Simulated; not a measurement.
This guess for InTe₄ is about to be relaxed.

```cif
data_structure
_symmetry_space_group_name_H-M 'P 1'
_symmetry_Int_Tables_number 1
_cell_length_a 6.7857
_cell_length_b 5.9225
_cell_length_c 5.8472
_cell_angle_alpha 70.412
_cell_angle_beta 55.313
_cell_angle_gamma 54.275
_cell_volume 156.86
loop_
_atom_site_label
_atom_site_type_symbol
_atom_site_fract_x
_atom_site_fract_y
_atom_site_fract_z
_atom_site_occupancy
In1 In 0.00000 0.00000 0.00000 1
Te1 Te 0.00000 0.50000 0.50000 1
Te2 Te 0.50000 0.00000 0.00000 1
Te3 Te 0.66799 0.66799 0.33201 1
Te4 Te 0.33201 0.33201 0.66799 1
```

Level of theory: DFT PBE, scalar-relativistic, plane waves, PAW. Cutoff 420 eV, Gaussian smearing, Γ-centred meshes. Cell and atoms relax first on a coarse mesh, the cell is then made exact in the group found at 0.06 to 0.08 Å, and last on a converged mesh; the steps can't lower the symmetry of their start. No spin polarisation.

A guess keeps its type if space group and coordination stay and the shape of the cell changes little (axis ratios within about 15 %, angles within 6°); the volume may change.

Task: Does this structure survive the relaxation?

Result: It doesn't keep its type. The symmetry stays Fmmm (No. 69). The volume per atom grows by 22.2 %, from 31.4 to 38.4 Å³. The shortest distance goes from 2.51 Å (Te–Te) to 2.99 Å (Te–Te). Counting neighbours within 15 % of an atom's shortest distance, the start has In 6, Te 2 and the end In 8, Te 3/4. In detail, at the end around In lie 4 Te at 3.47 Å, 4 Te at 3.93 Å and 2 Te at 4.27 Å; Te on a site of symmetry 2/m has 4 Te at 2.99–3.12 Å and 2 In at 3.93 Å; around Te on a site of symmetry mm2 lie 3 Te at 2.99–3.04 Å, 2 In at 3.47 Å, 6 Te at 4.16–4.32 Å and 1 In at 4.27 Å.

```cif
data_structure
_symmetry_space_group_name_H-M 'Fmmm'
_symmetry_Int_Tables_number 69
_cell_length_a 6.2309
_cell_length_b 10.6244
_cell_length_c 11.5869
_cell_angle_alpha 90.000
_cell_angle_beta 90.000
_cell_angle_gamma 90.000
_cell_volume 767.05
loop_
_atom_site_label
_atom_site_type_symbol
_atom_site_symmetry_multiplicity
_atom_site_Wyckoff_symbol
_atom_site_fract_x
_atom_site_fract_y
_atom_site_fract_z
_atom_site_occupancy
In1 In 4 a 0.00000 0.00000 0.00000 1
Te1 Te 8 c 0.00000 0.75000 0.25000 1
Te2 Te 8 i 0.50000 0.00000 0.13105 1
```

Energies over the elements count from the elements' standard structures at the same level, with no fitted energy shifts.

Task: At what energy does it end?

Result: +0.04 eV/atom. The separate elements lie lower, so it is unstable against them.

The last run used a 6×6×6 mesh for its 5-atom cell and Gaussian smearing of 0.10 eV. Spin–orbit coupling, which can matter for Te, is left out. An odd number of electrons in the primitive cell allows no gap without spin; a larger cell or a magnetic state could open one. The cell is a metal run without spin; a magnetic state may lie lower. The reference form of Te is held partly by dispersion forces, which this level lacks. Symmetry constrained the relaxation, so the result can be a saddle point. Another cell of the same search, in R-3m, lies 124 meV/atom lower, so this cell isn't the stable form at this level.

In counts of neighbours, a slash parts the counts of unlike sites.

Timing: 3 of the runs behind this (PBE cell relaxation; inputs of 5 atoms) took 60 s to 7.9 min of wall time each, on one thread of Intel Xeon at 2.7 GHz. Launch command: `dft run input.yaml --threads 1 --pin off --max-ram 2560MiB --backend cpu --events-out ev --progress --plain --runs-dir out`. The hosts were shared, and the program was a development build.
